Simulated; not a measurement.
**SrWO₄: 87Sr NMR of the central transition**

Cell: an entry of the Crystallography Open Database (COD; perhaps a calculated or model structure) (listed for 0.2 GPa), its atoms then relaxed with PBE in this cell.

Space group I4_1/a:1 (No. 88); a = 5.3910, c = 11.8930 Å.

| site | Wyckoff | site symmetry | x | y | z |
| --- | --- | --- | --- | --- | --- |
| Sr | 4a | -4.. | 0.0000 | 0.5000 | 0.2500 |
| W | 4b | -4.. | 0.5000 | 0.0000 | 0.2500 |
| O | 16f | 1 | 0.7370 | 0.8560 | 0.1666 |

One atom of each set is listed; the run and its k-mesh use a cell of 12 atoms with edges of 7.06, 7.06, 7.06 Å.

All values are calculated (DFT, r2SCAN, plane waves and PAW, scalar-relativistic, 500 eV cutoff, Γ-centred 5×5×5 k-points, Fermi–Dirac smearing 0.02 eV), not measured.

87Sr has I = 9/2 and Q = 305.0 mb (Pyykkö 2018); at 11.7 T its Larmor frequency is ν₀ = 21.7 MHz. Only the quadrupole interaction is simulated: positions count from each site's isotropic chemical shift, and shift anisotropy, dipolar and J coupling are left out.

Task: What does the 87Sr spectrum (static powder) show for each site?

Result: 

| site | first shell | C_Q (MHz) | η | P_Q (MHz) | δ_QIS (ppm) | breadth (kHz) |
| --- | --- | --- | --- | --- | --- | --- |
| Sr | 8 O at 2.56–2.58 Å | -23.2 | 0.00 | 23.2 | -1599 | 180 |

δ_QIS = −(ν_Q²/30ν₀²)[I(I+1) − 3/4](1 + η²/3) × 10⁶ ppm with ν_Q = 3|C_Q|/[2I(2I−1)]; it falls as 1/B₀² in ppm, and the breadth as 1/B₀ in kHz.

An axis of threefold or higher order runs through Sr, so V_zz lies along it and η is zero.

The largest force is 0.5 eV/Å, so the atoms aren't at the calculated equilibrium and relaxing them would move these values. Without spin–orbit coupling (the program notes it for Sr) the gradients can shift by some per cent, and by up to a factor of two, as the program warns. The database entry as given showed forces above 3 eV/Å or a pressure above 30 GPa, though relaxing it moves no atom far.

Time and hardware: the run behind this (12 atoms in its input) took 52 s of wall time on one thread of Arm Neoverse V2. The command was `dft run input.yaml --threads 1 --pin off --max-ram 2560MiB --backend cpu --events-out ev --progress --plain --runs-dir out`. The host was shared, so the time is rough. The program was a development build.
